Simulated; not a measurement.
# Charge transition levels of V started on a Be site in zincblende BeSe

Supercell of 64 atoms (a = 10.258 Å, b = 10.258 Å, c = 10.258 Å, α = 90.00°, β = 90.00°, γ = 90.00°), the single k point (¼, ¼, ¼) without its symmetry partners, the program with PAW and plane waves, without spin–orbit coupling. Each charge state was relaxed with PBEsol; where several starts ran, each row takes the lowest. The valence top and gap of the host come from its small cell on a dense mesh, with the band extrema sought between the mesh points, lined up by the mean potential. Energies hold the monopole and alignment terms (assumed dielectric constant 7) and put the Fermi level at the host's valence top.

PBEsol (host gap 2.47 eV):

```csv
charge,energy less that of q = +2 (eV),moment (μB),nearest atoms to the placed atom or the middle of the vacant sites (Å)
+2*,0.000,1.0,"Se 2.34, Se 2.34, Se 2.34, Se 2.34"
+1,-0.507,2.0,"Se 2.38, Se 2.38, Se 2.38, Se 2.39"
0,0.784,3.0,"Se 2.41, Se 2.42, Se 2.42, Se 2.43"
−1*,3.308,4.0,"Se 2.41, Se 2.44, Se 2.44, Se 2.44"
```

Q: Where do the PBEsol transition levels lie? A level (q/q′) is [E(q′) − E(q)]/(q − q′).

A: Among the charges computed, from the valence top: (+2/+1) at -0.51 eV (with a starred state), below the gap; (+1/0) at 1.29 eV; (0/−1) at 2.52 eV (with a starred state), above the gap.

* the charge sits partly or wholly in a band of the host, so this cell can't place a level with this state, and a match or miss with it says little.

A level within a few tenths of an eV of an edge may be shallow, or near the edge only because that functional's gap is too small. A cell of this size at one k point can't place a shallow carrier.

By PBEsol the host's top filled band at this k point lies 0.22 eV below the valence top and its lowest empty band 0.59 eV above the conduction edge. A charge in those bands shifts the levels by as much, and the point-charge term doesn't apply to it.

A level outside the gap means that one of its two charge states isn't stable for a Fermi level in the gap, in this cell.

The one level that rests on two localised charge states, (+1/0) at 1.29 eV, lies near the middle of the PBEsol gap and makes substitutional V a deep donor. Neutral V replaces Be isovalently as V²⁺, and its moment of 3.0 μB fits a high-spin d³ shell; removing one electron leaves d² V³⁺ with 2.0 μB. In a tetrahedral field these correspond to e²t₂¹ and e², so the electron exchanged is probably a t₂ one, antibonding towards Se p. Its loss, together with the stronger attraction of the higher oxidation state, explains why the V–Se distances shrink from 2.41–2.43 to 2.38–2.39 Å. The slight spread in the neutral state is compatible with a weak Jahn–Teller distortion but doesn't establish one. The computed gap is well below the known gap of BeSe, as is usual for a semilocal functional, so the donor's mid-gap position needn't carry over to the real material.

Wall-clock times: PBEsol relaxation (4 runs, 64 atoms), 6.5 to 10 s each on one NVIDIA GB200 GPU, with 8 threads; PBEsol single point (6 runs), 0.6 to 31 s each on 2 to 8 threads, plus one NVIDIA GB300 GPU for one of the runs. They ran on 2 to 8 threads of Arm Neoverse V2 (where recorded), plus one NVIDIA GB200 or GB300 GPU for 5 of the runs. Launch command of the longest: `dft run in.yaml --threads 2 --pin off --max-ram 4750MiB --runs-dir r --events-out ev --progress --plain`. This isn't a like-for-like benchmark. Some machines were shared, so the times are rough. The program was a development build.
